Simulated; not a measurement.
This guess for NaTi2O4 is about to be relaxed.

```
CELL_PARAMETERS angstrom
2.62500 1.51555 3.65747
-2.62500 1.51555 3.65747
0.00000 -3.03109 3.65747
ATOMIC_POSITIONS crystal
Na 0.50000 0.50000 0.50000
Ti 0.19661 0.19661 0.19661
Ti 0.80339 0.80339 0.80339
O 0.00000 0.00000 0.00000
O 0.50000 0.50000 0.00000
O 0.00000 0.50000 0.50000
O 0.50000 0.00000 0.50000
```

Theory: DFT PBE, scalar-relativistic, plane waves, PAW. Cutoff 420 eV, Gaussian smearing, Γ-centred meshes. Cell and atoms relax first on a coarse mesh and then on a finer one. In between, the cell is made exact in the group found at 0.06 Å. In metals the finer mesh still leaves noise of several meV/atom or more. The steps can't lower the symmetry of their start. Collinear spin, starting moments Ti 1.0 (×2) μB.

A guess keeps its type if space group and coordination stay and the shape of the cell changes little (axis ratios within about 15 %, angles within 6°); the volume may change.

Task: Does it keep its structure type, or change into something else?

Result: It doesn't keep its type. The symmetry stays R-3m (No. 166). The volume per atom shrinks by 4.0 %, from 12.5 to 12.0 Å³. The shortest distance goes from 2.13 Å (Ti–O) to 1.87 Å (Ti–O). The ratio c/a of the conventional cell changes by a factor of 0.71. Counting neighbours within 15 % of an atom's shortest distance, the start has Na 6, O 2/4, Ti 4 and the end Na 8, O 2/4, Ti 4. In detail, at the end Na is surrounded by 6 O at 2.21 Å, 2 Ti at 2.42 Å and 6 Ti at 3.39 Å; around Ti lie 4 O at 1.87–1.95 Å, 1 Na at 2.42 Å and 3 Na at 3.39 Å; O on a site of symmetry -3m is surrounded by 2 Ti at 1.87 Å; 1 more site not described.

Space group R-3m:H (No. 166). a = 5.814 Å, b = 5.814 Å, c = 8.585 Å, α = 90.00°, β = 90.00°, γ = 120.00°
| atom | site | symmetry | x | y | z |
| --- | --- | --- | --- | --- | --- |
| Na | 3b | -3m | 0.3333 | 0.6667 | 0.1667 |
| Ti | 6c | 3m | 0.3333 | 0.6667 | 0.8848 |
| O | 3a | -3m | 0.0000 | 0.0000 | 0.0000 |
| O | 9e | .2/m | 0.1667 | 0.3333 | 0.3333 |

Formation energies are uncorrected and refer to the elements' standard structures at the same level (O₂ as a molecule).

Task: At what energy does it end?

Result: −2.25 eV/atom. Whether it is stable depends on the other phases of the system, which aren't compared here.

The last run used collinear spin, a 12×12×12 mesh for its 7-atom cell and Gaussian smearing of 0.10 eV. In such compounds of Ti a zero gap at this level may well be an artefact, since no Hubbard U is applied. Another magnetic order may lie lower. Symmetry constrained the relaxation, so the result can be a saddle point.

In counts of neighbours, a slash parts the counts of unlike sites.

Wall time of the runs with 7 atoms in the input, where recorded: PBE single point, 23 s; PBE cell relaxation (2 runs), 2.7 to 3.8 min each. They ran on one thread of Arm Neoverse V2. Launch command: `dft run input.yaml --threads 1 --pin off --max-ram 2560MiB --backend cpu --events-out ev --progress --plain --runs-dir out`. Each time covers all that its run computed. The hosts were shared, and the program was a development build.
